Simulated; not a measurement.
What DFT gives for CaNbS2

```xyz
8
Lattice="1.9763 3.1523 -0.0462 -1.7431 3.0177 -0.0254 -0.0804 -0.1601 13.6407" Properties=species:S:1:pos:R:3 pbc="T T T"
S     0.2318    2.1063    1.7069
S     0.0806    4.1123    8.4021
S     0.0270    2.1051    5.0252
S     0.0248    3.8464   11.8470
Ca   -1.7297    3.0280    0.0397
Ca   -1.6371    2.9058    6.8903
Nb    0.0076    0.0357    3.3896
Nb    1.8203    3.0691   10.0367
```

Single point with PBE, with U_eff = 3.28 eV on Nb d (all-electron-ortho-atomic projectors), spin-orbit coupling. Cutoff 420 eV, PAW datasets, 6×6×2 (shifted by 0, 0.5, 0 steps) k mesh, gaussian filling (width 0.0401 eV).

Magnetic state (reached from a saved solution, and it need not be the lowest): Nb7 along (0.04, 0.02, 1.00), Nb8 along (-0.06, 0.11, -0.99).

Q: Metal or insulator? Give the gap.

A: The gap on the k mesh is 0.20 eV; the mesh may miss the band edges, so the true gap of this level can be smaller.

Q: Which atom feels the largest force, and which way?

A: The largest is on Ca6: 2.17 eV/Å, components (-0.73, 0.76, -1.89). It makes 141° with the line to a nearest neighbour, S2 at 2.51 Å, pointing away from it.

Q: Give the Bader charges.

A: Bader charges in e: Ca +1.36, Nb +1.26, S -1.31. In the mean Ca gives up most and S takes most.

Q: Give the spin moments.

A: Nb7 0.80, Nb8 0.82 μB of spin moment in Bader basins; net size 0.12 μB a cell.

Origin: a cell with some sites substituted, so it need not be a known compound. Caveats: an odd or shifted mesh can miss the band edges, so this level's true gap may be smaller; atoms or cell far from equilibrium; the SCF threshold is loose for a stress.

Run time: the run behind this (8 atoms in its input) took 24 min of wall time on 4 threads (processor not recorded). The program was a development build.
